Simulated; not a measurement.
## Charge transition levels of O started on a C site in diamond

Supercell of 128 atoms (a = 10.052 Å, b = 10.052 Å, c = 10.052 Å, α = 60.00°, β = 60.00°, γ = 60.00°), the single k point (¼, ¼, ¼) without its symmetry partners, the program with PAW and plane waves, without spin–orbit coupling. Each charge state was relaxed with PBEsol; other functionals are single points on PBEsol atoms; where several starts ran, each row takes the lowest. The valence top and gap of the host come from its small cell on a dense mesh, with the band extrema sought between the mesh points, lined up by the mean potential. Energies hold the monopole and alignment terms (assumed dielectric constant 5.7) and put the Fermi level at the host's valence top.

PBEsol (host gap 4.03 eV):

```csv
charge,energy less that of q = +2 (eV),moment (μB),nearest atoms to the placed atom or the middle of the vacant sites (Å)
+2,0.000,0 (no spin),"C 1.65, C 1.66, C 1.67, C 1.67"
+1,-0.315,1.0,"C 1.55, C 1.56, C 1.56, C 2.04"
0,1.066,0 (no spin),"C 1.49, C 1.50, C 1.93, C 1.93"
```

**Question.** Where do the PBEsol transition levels lie? A level (q/q′) is [E(q′) − E(q)]/(q − q′).

**Answer.** Among the charges computed, from the valence top: (+2/+1) at -0.31 eV, below the gap; (+1/0) at 1.38 eV.

HSE06 (host gap 5.31 eV):

| charge | energy less that of q = +2 (eV) | moment (μB) | nearest atoms to the placed atom or the middle of the vacant sites (Å) |
| --- | --- | --- | --- |
| +2 | 0.000 | 0 (no spin) | C 1.65, C 1.66, C 1.67, C 1.67 |
| +1 | 0.140 | 1.0 | C 1.55, C 1.56, C 1.56, C 2.04 |
| 0 | 2.740 | 0 (no spin) | C 1.49, C 1.50, C 1.93, C 1.93 |

**Question.** Where do the HSE06 transition levels lie? A level (q/q′) is [E(q′) − E(q)]/(q − q′).

**Answer.** Among the charges computed, from the valence top: (+2/+1) at 0.14 eV; (+1/0) at 2.60 eV.

**Question.** By HSE06 the formation energies against the elements at the valence top are 3.16 eV (q = +2), 3.30 eV (q = +1), 5.90 eV (q = 0). Which of these states is stable with the Fermi level 2.65 eV above the valence top?

**Answer.** E(q) + q·E_F gives 8.46 eV (q = +2), 5.95 eV (q = +1), 5.90 eV (q = 0), so q = 0 (charges beyond the list could lie lower).

A level within a few tenths of an eV of an edge may be shallow, or near the edge only because that functional's gap is too small. A cell of this size at one k point can't place a shallow carrier.

Each state relaxed from few starts and may have missed a lower structure; the structure can change with the charge, also beyond the atoms listed.

A level outside the gap means that one of its two charge states isn't stable for a Fermi level in the gap, in this cell.

Substitutional oxygen brings two more valence electrons than the carbon it replaces, and the (+1/0) level shows how tightly the last of them is held. It lies near mid-gap in HSE06 and lower in the gap in PBEsol, probably in part because exact exchange lowers the valence top. Either way it is far too deep for this donor to supply conduction electrons thermally.

The geometry suggests why. In the +2 state, isoelectronic with the host, the four listed C–O distances are nearly equal and all stretched. The first added electron goes with one long contact, much as in neutral substitutional nitrogen, and the second with two long and two short ones. This points to filling of C–O antibonding character, which the distortion stabilises by localising the electrons on oxygen and the carbons it moves away from.

The (+2/+1) level is too close to the valence edge to establish a stable double positive state. A neutral triplet was not computed; if it lay lower, the (+1/0) level would move down.

Wall times: PBEsol single point (4 runs, 2 to 128 atoms), 2 to 26 s each on 7 to 8 threads, plus one NVIDIA GB300 GPU for 2 of the runs; PBEsol relaxation (3 runs, 128 atoms), 6.3 to 30 s each on one NVIDIA GB300 GPU, with 8 threads; HSE06 single point (8 runs, 2 to 128 atoms), 3.9 s to 5.2 min each on 2 to 8 threads, plus one NVIDIA GB300 GPU for 5 of the runs. They ran on 2 to 8 threads of Arm Neoverse V2 (where recorded), plus one NVIDIA GB300 GPU for 10 of the runs. This isn't a like-for-like benchmark. Some machines were shared, and the program was a development build.
